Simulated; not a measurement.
# MgCO3: levels at named points, part 3 of 3

Aim: the gap, band edges and levels at named points of MgCO3.

DFT PBE, scalar-relativistic, plane waves, PAW. Earlier steps stand in the parts before.

### Step 6. The run at PBE

Contents of input.yaml:

```yaml
crystal:
  lattice:
    - [2.3435033845, 1.3530223115, 5.0751749638]
    - [-2.3435033845, 1.3530223115, 5.0751749638]
    - [0.0, -2.7060446181, 5.0751749652]
  atoms:
    - { symbol: Mg, position: [0.0, 0.0, 0.0] }
    - { symbol: Mg, position: [0.5, 0.5, 0.5] }
    - { symbol: C, position: [0.25, 0.25, 0.25] }
    - { symbol: C, position: [0.75, 0.75, 0.75] }
    - { symbol: O, position: [0.5260407498, 0.9739592502, 0.25] }
    - { symbol: O, position: [0.25, 0.5260407498, 0.9739592502] }
    - { symbol: O, position: [0.9739592502, 0.25, 0.5260407498] }
    - { symbol: O, position: [0.4739592502, 0.0260407498, 0.75] }
    - { symbol: O, position: [0.75, 0.4739592502, 0.0260407498] }
    - { symbol: O, position: [0.0260407498, 0.75, 0.4739592502] }
basis:
  ecutwfc: 420
kpoints:
  mp_grid: { grid: [6, 6, 6] }
  band_path:
    path:
      - [0.0, 0.0, 0.0]
      - [0.5, 0.5, 0.5]
      - [0.7859509809, 0.2140490191, 0.5]
      - [0.5, -0.2140490191, 0.2140490191]
      - [0.5, 0.0, 0.0]
      - [0.3570245095, -0.3570245095, 0.0]
      - [0.6429754905, 0.0, 0.3570245095]
      - [0.5, 0.0, 0.5]
      - [0.0, 0.3125, -0.3125]
      - [0.348958, 0.348958, 0.348958]
    npoints: 1
hamiltonian:
  xc: pbe
scf:
  occupations: { method: gaussian, width: 0.02 }
  n_extra_bands: 8
output:
  forces: true
  stress: true
  eigenvalues: true
```

Command:

```console
dft run input.yaml --threads 2 --pin off --max-ram 5120MiB --backend cpu --events-out ev --progress --plain --runs-dir out
```

The program printed:

```text
Warning: RAYON_NUM_THREADS=2 ignored (pool sized by the plan → 2); use --threads N
scf.n_extra_bands = 8 over 32 filled bands (N_el = 64.0): the run solves 40 bands
Engine: dft, aarch64-unknown-linux-gnu
Pseudopotentials: kind: paw
Pseudopotential: Mg, paw, valence charge 10, recommended cutoff 420 eV (normal), Mg.paw
Pseudopotential: C, paw, valence charge 4, recommended cutoff 420 eV (normal), C.paw
Pseudopotential: O, paw, valence charge 6, recommended cutoff 420 eV (normal), O.paw
Functional definition: PBE
  parameter kappa = 0.804
  parameter beta = 0.06672455060314922
  exchange = pbe_x(kappa = kappa, mu = beta*pi^2/3)
  correlation = pbe_c(beta = beta)
Crystal: 10 atoms, lattice volume = 96.555 Å³
Basis set: ecut = 420 eV, 1901 PW (Γ), exchange–correlation on 80×80×80 points (8 copies of the dense FFT grid, shifted against one another)
Bands: 40, of which v1, the nominal top of the filled ones, is band 32 counted from 1 (31 counted from 0)
Symmetry: 12 space group operations
Space group: R-3c (ITA 167), of the structure as read, at distance tolerance 4.6e-5 Å
k-points: 32 of 216
Non-local potential: Mg, projectors of the file, l = 0: 3, l = 1: 2, l = 2: 1
Non-local potential: C, projectors of the file, l = 0: 2, l = 1: 2, l = 2: 1
Non-local potential: O, projectors of the file, l = 0: 2, l = 1: 2, l = 2: 1
PAW form: soft (Blöchl's): semilocal exchange-correlation on the pseudo side does not see the compensation charge
PAW one-centre angular grid: Mg, 110 points (default); XC on 64 Gauss nodes
PAW one-centre angular grid: C, 110 points (default); XC on 64 Gauss nodes
PAW one-centre angular grid: O, 110 points (default); XC on 64 Gauss nodes
Initial density: superposition of atomic densities (neutral atoms: chi_scale 0, normalization atom), corrected by the library's trained network
Initial wavefunctions: pseudopotential atomic-orbital guess
Functional: x = pbe(κ = 0.804, μ = 0.2195149727645171), c = pbe(β = 0.06672455060314922)
SCF iter   1: F=—  HF=-7759.619178 eV  |F-HF|=—  |Δ(HF+E_count)|=         —  Δρ=1.24e-3  dr2=1.76e-4  ethr=1.77e-3  ⟨swp⟩=7.3  Hψ=5858  notcnv=0  defer=1
preconditioner: auto → Resta (q_TF=auto, 2.548 Å⁻¹)  ε∞=3.4  [insulator: Δε(μ)=5.023 eV  Ē_g=16.862 eV  σ=0.020 eV  W_gap=1.00  n_scr=22 (ndim 8)  ℏωp=26.2 eV  f_vac=0.006  D(μ)=0.00/eV (n_scr^D=0)  ε∞_Penn≈3.4]
SCF iter   2: F=—  HF=-7759.620252 eV  |F-HF|=—  |Δ(HF+E_count)|=   1.07e-3  Δρ=6.65e-4  dr2=5.47e-5  ethr=2.74e-7  ⟨swp⟩=3.0  Hψ=3480  notcnv=0  defer=73
SCF iter   3: F=—  HF=-7759.621105 eV  |F-HF|=—  |Δ(HF+E_count)|=   8.53e-4  Δρ=1.53e-4  dr2=8.97e-6  ethr=8.54e-8  ⟨swp⟩=2.0  Hψ=1977  notcnv=0  defer=73
SCF iter   4: F=—  HF=-7759.621120 eV  |F-HF|=—  |Δ(HF+E_count)|=   1.52e-5  Δρ=5.00e-5  dr2=7.83e-7  ethr=1.40e-8  ⟨swp⟩=2.0  Hψ=1971  notcnv=0  defer=73
SCF iter   5: F=—  HF=-7759.621121 eV  |F-HF|=—  |Δ(HF+E_count)|=   4.84e-7  Δρ=2.55e-5  dr2=2.23e-7  ethr=1.22e-9  ⟨swp⟩=2.0  Hψ=2012  notcnv=0  defer=73
SCF iter   6: F=-7759.621121 eV  HF=-7759.621121 eV  |F-HF|=3.40e-10  |Δ(HF+E_count)|=   2.57e-7  Δρ=4.25e-6  dr2=7.03e-9  ethr=1.56e-10  ⟨swp⟩=10.8  Hψ=5653  notcnv=0
SCF 1 converged in 6 iterations: F = -7759.621121 eV  dr2 = 7.03e-9
NSCF: frozen V_eff on 10 k-points
SCF converged after 6 iterations
Free energy (F): -7759.621121 eV
Harris-Foulkes:  -7759.621121 eV  (|F-HF|=3.40e-10)
Internal energy: -7759.621121 eV  (E = F + TS)
E sigma→0 (E₀):  -7759.621121 eV
Fermi energy:    7.620337 eV
--- Per-component energies (eV) ---
  E_band       = -807.380850
  E_kinetic    = 1392.762842
  E_local      = -5402.007659  (includes V_loc(G=0)·N_el)
  E_nonlocal   = 532.854771
  E_hartree    = 1857.207661
  E_xc         = -596.083543
  E_vxc        = -757.756175  (∫ρ·V_xc dr)
  E_paw        = -1734.987611  (= ΣΔE_a)
  E_vpaw       = -287.666899  (= ΣTr[D̂ρ^β])
  E_aug_tail   = 0.014985  (compensation charges beyond the density's cutoff)
  E_ewald      = -3809.382568
  E_smearing   = -0.000000  (= −TS)
  E_closure    = -0.000000  (closes the sum)
  Σ components = -7759.621121   (vs F -7759.621121, Δ=0.00e0)
--- Forces (eV/Å), atoms counted from 1 ---
  atom   1  Mg    -0.00000000     0.00000000     0.00000000
  atom   2  Mg     0.00000000     0.00000000     0.00000000
  atom   3  C     -0.00000000     0.00000000     0.00000000
  atom   4  C      0.00000000     0.00000000     0.00000000
  atom   5  O     -0.00013666     0.00000000    -0.00000000
  atom   6  O      0.00006833    -0.00011835     0.00000000
  atom   7  O      0.00006833     0.00011835    -0.00000000
  atom   8  O      0.00013666     0.00000000     0.00000000
  atom   9  O     -0.00006833     0.00011835    -0.00000000
  atom  10  O     -0.00006833    -0.00011835     0.00000000
  max |Σ_I F_I| component: 4.62e-18 eV/Å
--- Stress (GPa, compression-positive) ---
       -0.001089       0.000000       0.000000
        0.000000      -0.001089       0.000000
        0.000000       0.000000       0.011117
  P = ⅓ Tr σ = 0.0030 GPa (0.030 kbar)
--- Band table (eV; the first three rows and the last of 32) ---
  k-point 0: bands = ["-67.8178", "-67.8175", "-34.5880", "-34.5880", "-34.5850", "-34.5850", "-34.5555", "-34.5492", "-16.7477", "-16.2530", "-13.3234", "-13.3234", "-13.1645", "-13.1645", "-3.2215", "-3.0729", "-1.7164", "-1.2242", "-1.2242", "-0.8675", "-0.8675", "0.6576", "3.2747", "3.2747", "3.3137", "3.3137", "3.5073", "3.7158", "3.7158", "4.2550", "4.6550", "4.6550", "10.5079", "10.8686", "11.0957", "15.5478", "17.4602", "17.4602", "17.4911", "17.5882"]
  k-point 1: bands = ["-67.8178", "-67.8175", "-34.5879", "-34.5878", "-34.5853", "-34.5852", "-34.5550", "-34.5496", "-16.6895", "-16.2590", "-13.3586", "-13.3266", "-13.2266", "-13.1925", "-3.0791", "-2.9541", "-1.5833", "-1.2533", "-1.1127", "-0.9379", "-0.7698", "0.5449", "2.9145", "2.9530", "3.4077", "3.4138", "3.4508", "3.5762", "3.8426", "4.4291", "4.4841", "4.6144", "10.5529", "10.8776", "11.5918", "15.8818", "16.5967", "16.6418", "16.9298", "17.7012"]
  k-point 2: bands = ["-67.8177", "-67.8176", "-34.5875", "-34.5873", "-34.5860", "-34.5858", "-34.5538", "-34.5507", "-16.5454", "-16.2941", "-13.4278", "-13.3595", "-13.3244", "-13.2529", "-2.7732", "-2.6999", "-1.3967", "-1.0713", "-1.0301", "-0.8654", "-0.6004", "0.1818", "2.3504", "2.4849", "2.9678", "3.1831", "3.5368", "3.5682", "4.0834", "4.1410", "4.7548", "4.8613", "10.7106", "10.8897", "12.6821", "15.2792", "15.8279", "15.9827", "16.5858", "17.2935"]
  k-point 31: bands = ["-67.8177", "-67.8177", "-34.5865", "-34.5865", "-34.5865", "-34.5865", "-34.5524", "-34.5524", "-16.5072", "-16.5072", "-13.2457", "-13.2457", "-13.2457", "-13.2457", "-3.2978", "-3.2978", "-1.0153", "-1.0153", "-1.0153", "-1.0153", "-0.3655", "-0.3655", "3.2557", "3.2557", "3.2557", "3.2557", "3.8593", "3.8593", "4.1427", "4.1427", "4.1427", "4.1427", "10.2241", "10.2241", "13.4106", "13.4106", "17.3123", "17.3123", "17.3123", "17.3123"]
```

Run time: 5.1 s. Hardware: 2 threads of Arm Neoverse V1, shared host; peak memory 0.41 GiB.

Levels at named points, in eV from the top of the last band filled by count:

| point | band 30 | band 31 | band 32 | band 33 | band 34 | band 35 |
| --- | --- | --- | --- | --- | --- | --- |
| Γ | -0.86 | -0.46 | -0.46 | 5.40 | 5.76 | 5.98 |
| T | -0.97 | -0.97 | -0.97 | 5.11 | 5.11 | 8.30 |
| H_2 | -1.00 | -0.05 | -0.05 | 5.87 | 5.87 | 9.29 |
| H_0 | -1.00 | -0.05 | -0.05 | 5.87 | 5.87 | 9.29 |
| L | -1.08 | -0.11 | -0.11 | 5.74 | 5.74 | 8.84 |
| S_0 | -0.91 | -0.03 | -0.01 | 5.87 | 5.91 | 9.07 |
| S_2 | -0.91 | -0.03 | -0.01 | 5.87 | 5.91 | 9.07 |
| F | -0.78 | -0.18 | -0.10 | 5.73 | 6.04 | 8.63 |
| top* | -0.99 | -0.03 | 0.00 | 5.83 | 5.90 | 8.84 |
| bottom* | -1.09 | -0.74 | -0.74 | 5.02 | 5.34 | 7.40 |

* Points where the relaxation's level has its edges, typed into the path; another level's edges can lie beside them.

### Step 7. All levels side by side

| level | k mesh | gap (eV) | least direct gap (eV) | top at | bottom at | CPU time (s) |
| --- | --- | --- | --- | --- | --- | --- |
| PBE | 6×6×6 | 5.02 | 5.70 | (0.00, 0.31, -0.31) | (0.35, 0.35, 0.35) | 9.9 |

Gaps are by band count over the mesh and the named points; a gap of 0 means that the bands overlap or touch.

### Step 8. Summary of results

What follows sums up all 3 parts. Changes of volume or cell count from the first structure of part 1.

| quantity | value |
| --- | --- |
| relaxed cell (conventional) | a = 4.687 Å, b = 4.687 Å, c = 15.226 Å, α = 90.00°, β = 90.00°, γ = 120.00° |
| space group (0.01 Å) | R-3c (No. 167) |
| volume | 9.66 Å³/atom |
| formation energy (elements from runs with the same settings, not shown) | -2.03 eV/atom |
| gap, PBE | 5.02 eV, indirect |

The relaxed volume is 3.8 % larger than at the start. At PBE the gap is 5.02 eV, from (0.00, 0.31, -0.31) to (0.35, 0.35, 0.35).

The gaps are Kohn-Sham values of a semilocal functional, not quasiparticle or optical gaps. Such gaps usually fall short of the measured ones.
